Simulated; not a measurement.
Theory: DFT PBE, scalar-relativistic, plane waves, PAW. All cells share a 420 eV cutoff and Γ-centred k meshes spaced about 0.3 Å⁻¹ or finer (0.25 for metals, 2π included). No spin polarisation.

All energies are static (0 K, no zero-point motion).

Two forms of TlPdN were relaxed alike.

A.

```
CELL_PARAMETERS angstrom
3.97787 0.00000 0.00000
0.00000 5.36693 0.00000
0.00000 0.00000 5.50300
ATOMIC_POSITIONS crystal
Tl 0.00000 0.00000 0.00000
Tl 0.50000 0.00000 0.50000
Pd 0.00000 0.50000 0.24568
Pd 0.00000 0.50000 0.75433
N 0.50000 0.50000 0.11088
N 0.50000 0.50000 0.88912
```

B.

```
CELL_PARAMETERS angstrom
-1.85695 2.92099 2.97665
1.85695 -2.92099 2.97665
1.85695 2.92099 -2.97665
ATOMIC_POSITIONS crystal
Tl 0.00000 0.00000 0.00000
Pd 0.50000 0.50000 0.00000
N 0.50000 0.00000 0.50000
```

Question: Which is lower in energy, and by how much?

Answer: A is lower, by 0.31 eV/atom. A has space group Pmmm (No. 47), 19.6 Å³/atom and no gap on its mesh; B has space group Immm (No. 71), 21.5 Å³/atom and no gap. Counting N atoms around Pd and Tl (those within 1.25 times the shortest such distance or 1.15 times the sum of covalent radii; a plus sign parts nearer from farther groups; the shortest distance is added where it is long for a bond; a slash parts the counts of unlike sites), A has Tl 4 from 3.4 Å/8 from 3.4 Å, Pd 2 and B has Tl 2+4 from 2.9 Å, Pd 2. A holds N–N pairs (shortest 1.22 Å); in B the shortest N–N distance is 3.71 Å. The denser one is the lower, and pressure would at first widen the difference. Even the lower one lies +0.31 eV/atom against the reference forms of the elements (uncorrected), so neither is stable at this level. In A, around Tl on its first site lie 4 Pd at 3.00 Å, 4 Tl at 3.40 Å and 8 N at 3.40 Å; Pd has 2 N at 2.12 Å, 2 Pd at 2.70–2.80 Å, 2 N at 2.79 Å, 2 Tl at 3.00 Å and 4 Tl at 3.62 Å; N has 1 N at 1.22 Å, 2 Pd at 2.12 Å, 2 Pd at 2.79 Å and 6 Tl at 3.40–3.43 Å; 1 more site not described. In B, around Tl lie 2 N at 2.92 Å, 2 Pd at 2.98 Å, 4 Pd at 3.46 Å, 4 N at 3.51 Å and 2 Tl at 3.71 Å; Pd is surrounded by 2 N at 1.86 Å, 2 Tl at 2.98 Å and 4 Tl at 3.46 Å; N has 2 Pd at 1.86 Å, 2 Tl at 2.92 Å and 4 Tl at 3.51 Å. Both come from trial cells of a structure search, whose lowest cell (Pmma, 20.5 Å³/atom) lies 18 meV/atom below the lower of the two.

Spin–orbit coupling, which can matter for Tl, is left out. Trial moments fell under 0.15 μB along the way in Pmmm and Immm; another start might hold them. With atoms moved at random, A (by 18 meV/atom) fell into a lower structure. B had no clear such test and can be a saddle point. Some candidate types were left out of the draw beforehand, so a known form may be missing.

Wall times, where recorded: PBE single point (4 runs, 3 to 6 atoms), 10 to 26 s each on one thread; PBE cell relaxation (3 runs, 3 to 12 atoms), 85 s to 5.3 min each on one thread; PBE phonon run, 5.8 min on 3 threads. They ran on Arm Neoverse V2. Launch command of the longest: `dft run input.yaml --threads 3 --pin off --max-ram 7680MiB --backend cpu --events-out ev --progress --plain --runs-dir out`. The times give a sense of scale, and aren't a controlled comparison. The hosts were shared with other jobs. The program was a development build.
